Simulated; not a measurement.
input.yaml

```yaml
crystal:
  lattice:
    - [4.6322516048, 0.0, 0.0]
    - [0.0, 6.5509930438, 0.0]
    - [0.0, 0.0, 25.9483774072]
  atoms:
    - { symbol: La, position: [0.5, 0.0, 0.3275734689] }
    - { symbol: Sb, position: [0.5, 0.5, 0.3275734689] }
    - { symbol: La, position: [0.0, 0.5, 0.4168324528] }
    - { symbol: Sb, position: [0.0, 0.0, 0.4168324528] }
    - { symbol: La, position: [0.5, 0.0, 0.510714616] }
    - { symbol: Sb, position: [0.5, 0.5, 0.5088119566] }
    - { symbol: La, position: [0.0, 0.5, 0.5901745686] }
    - { symbol: Sb, position: [0.0, 0.0, 0.5972233676] }
    - { symbol: H, position: [1.0, 0.75, 0.6573427336] }
basis:
  ecutwfc: 420
kpoints:
  mp_grid: { grid: [6, 5, 1] }
hamiltonian:
  xc: pbe
scf:
  occupations: { method: gaussian, width: 0.1 }
output:
  forces: true
  eigenvalues: true
  write_density: true
  write_potential: true
  elf: true
  volumetric_format: npy
relax:
  adjacent_minimum: "off"
  f_tol: 0.03
  max_steps: 70
  constraints: [{ sites: [0, 1, 2, 3] }]
efield:
  axis: 3
  dipole_correction: true
  ramp_width: 0.04
```

Run as
```bash
dft run input.yaml --threads 4 --pin off --max-ram 10240MiB --backend cpu --events-out ev --progress --plain --runs-dir out
```

All numbers below come from DFT PBE, scalar-relativistic, plane waves, PAW.

From the run's log, abridged (final results; tables in files aren't shown):

```
WARN: The output density's exchange-correlation potential varies sharply where the density is thin. Do not read a vacuum level from v_tot or v_xc, or from such a field of the output density. On a cell that repeats whose density bears no net charge and no dipole along the vacuum's axis use v_es (v_loc + v_h of the components); under efield.dipole_correction with no amplitude use v_es + v_field, which holds any external_charges[].barrier, or the levels of the report's work_function block, which leave it out; under a non-zero efield.amplitude the vacuum is tilted and has no level; on a cell that repeats and bears such a dipole with no correction it is tilted too, and efield.dipole_correction wi ...
SCF converged after 7 iterations
Free energy (F): -50960.457194 eV
Harris-Foulkes:  -50960.457194 eV  (|F-HF|=1.68e-8)
Internal energy: -50960.429786 eV  (E = F + TS)
E sigma→0 (E₀):  -50960.443490 eV
Entropy (-TS):   -0.027409 eV (-3.045 meV/atom)
Fermi energy:    1.577112 eV
Dipole field:    D = 0.001918 V/Å  (p = 0.008347 e·Å, saw-weighted, corrected)
Work function:   Φ+ = 3.0584 eV   Φ− = 3.1082 eV
Levels:          The Fermi level and band energies are counted from a zero that moves with the ramp; work functions are not
--- Per-component energies (eV) ---
  E_band       = -1747.739582
  E_kinetic    = 1602.201347
  E_local      = -68248.095123  (includes V_loc(G=0)·N_el)
  E_nonlocal   = 1838.160270
  E_hartree    = 33142.781158
  E_xc         = -1115.031798
  E_vxc        = -980.191794  (∫ρ·V_xc dr)
  E_paw        = -39975.030285  (= ΣΔE_a)
  E_vpaw       = -2245.570211  (= ΣTr[D̂ρ^β])
  E_aug_tail   = -0.001130  (compensation charges beyond the density's cutoff)
  E_efield     = 0.000008  (sawtooth field / dipole correction)
  E_vefield    = 0.153909  (∫n·V_field dr)
  E_ewald      = 21794.585767
  E_smearing   = -0.027409  (= −TS)
--- Forces (eV/Å), atoms counted from 1 ---
  atom   1  La     0.00000000    -0.00196841     0.99183916
  atom   2  Sb     0.00000000     0.01486295     0.00387712
  atom   3  La     0.00000000    -0.01622066    -0.46169124
  atom   4  Sb     0.00000000     0.00480814    -0.53730105
  atom   5  La     0.00000000    -0.00239790     0.00726136
  atom   6  Sb     0.00000000     0.00945934    -0.00075868
  atom   7  La     0.00000000    -0.01070647     0.00300007
  atom   8  Sb     0.00000000     0.00386964    -0.01163939
  atom   9  H      0.00000000    -0.00183810     0.00543634
--- Band table (eV; the first three rows of 12) ---
  k-point 0: bands = ["-32.0170", "-32.0078", "-31.4456", "-31.2589", "-27.0390", "-26.9769", "-26.9753", "-26.8254", "-26.8241", "-26.7020", "-26.6936", "-26.6716", "-26.6681", "-26.6638", "-26.5423", "-26.5301", "-26.5139", "-26.5095", "-26.5026", "-25.9617", "-25.9547", "-25.9464", "-25.9404", "-25.9316", "-15.8182", "-15.8121", "-15.6973", "-15.6889", "-15.6876", "-15.5475", "-15.2089", "-15.1720", "-15.0992", "-14.9860", "-14.9774", "-14.8895", "-7.9727", "-7.3640", "-7.0783", "-6.3888", "-2.8174", "-1.0694", "-0.7573", "-0.3374", "-0.1374", "0.0388", "0.0548", "0.2872", "0.5521", "0.9576", "1.0178", "1.4514", "1.4722", "2.0488", "2.2096", "2.3715", "2.4047", "2.4368", "2.4829", "2.6407 ...
  k-point 1: bands = ["-32.0168", "-32.0075", "-31.4452", "-31.2586", "-27.0391", "-26.9769", "-26.9760", "-26.8257", "-26.8241", "-26.7020", "-26.6947", "-26.6716", "-26.6681", "-26.6638", "-26.5423", "-26.5311", "-26.5140", "-26.5095", "-26.5026", "-25.9617", "-25.9555", "-25.9467", "-25.9404", "-25.9317", "-15.8198", "-15.8155", "-15.6966", "-15.6931", "-15.6872", "-15.5498", "-15.2137", "-15.1736", "-15.0986", "-14.9867", "-14.9681", "-14.8902", "-7.8662", "-7.2752", "-7.0059", "-6.3046", "-2.9778", "-1.2563", "-0.9769", "-0.5289", "-0.1947", "-0.1625", "-0.0123", "0.0358", "0.4889", "0.5323", "0.8577", "1.3509", "1.3975", "2.0107", "2.1877", "2.3744", "2.4301", "2.4959", "2.5581", "2.59 ...
  k-point 2: bands = ["-32.0164", "-32.0070", "-31.4446", "-31.2582", "-27.0391", "-26.9772", "-26.9769", "-26.8261", "-26.8241", "-26.7020", "-26.6963", "-26.6716", "-26.6681", "-26.6638", "-26.5423", "-26.5327", "-26.5141", "-26.5095", "-26.5027", "-25.9617", "-25.9567", "-25.9471", "-25.9405", "-25.9317", "-15.8227", "-15.8206", "-15.7001", "-15.6956", "-15.6865", "-15.5535", "-15.2165", "-15.1809", "-15.0976", "-14.9856", "-14.9553", "-14.8913", "-7.6738", "-7.1236", "-6.8834", "-6.1583", "-3.2527", "-1.5957", "-1.3317", "-0.7987", "-0.5826", "-0.3960", "-0.2802", "-0.0901", "0.0177", "0.4644", "0.7253", "1.2024", "1.4942", "2.0199", "2.1324", "2.3843", "2.4148", "2.5766", "2.6120", "2.6 ...
--- Relaxed structure (8 steps of the walk, 8 accepted, 0 SCFs on fresh bases) ---
  F+E_penalty+E_count = -50960.45719445 eV   max|allowed force component| = 1.164e-2 eV/Å
  atoms:
    - { symbol: La, position: [0.5, 0.0, 0.32757346] }
    - { symbol: Sb, position: [0.5, 0.5, 0.32757346] }
    - { symbol: La, position: [0.0, 0.5, 0.41683245] }
    - { symbol: Sb, position: [0.0, 0.0, 0.41683245] }
    - { symbol: La, position: [0.5, 0.00292251, 0.50575442] }
    - { symbol: Sb, position: [0.5, 0.50382392, 0.50922809] }
    - { symbol: La, position: [0.0, 0.53390544, 0.58922285] }
    - { symbol: Sb, position: [0.0, 0.03215617, 0.59553562] }
    - { symbol: H, position: [1.0, 0.83831554, 0.64529809] }
```

The relaxation met its thresholds.

Time: 3.9 min on 4 threads of Arm Neoverse V1 (shared host), peak memory 1.6 GiB.

Spin-orbit coupling is left out, which matters for the bands of heavy elements. The rocksalt structure is a prototype's; whether LaSb takes it wasn't checked.
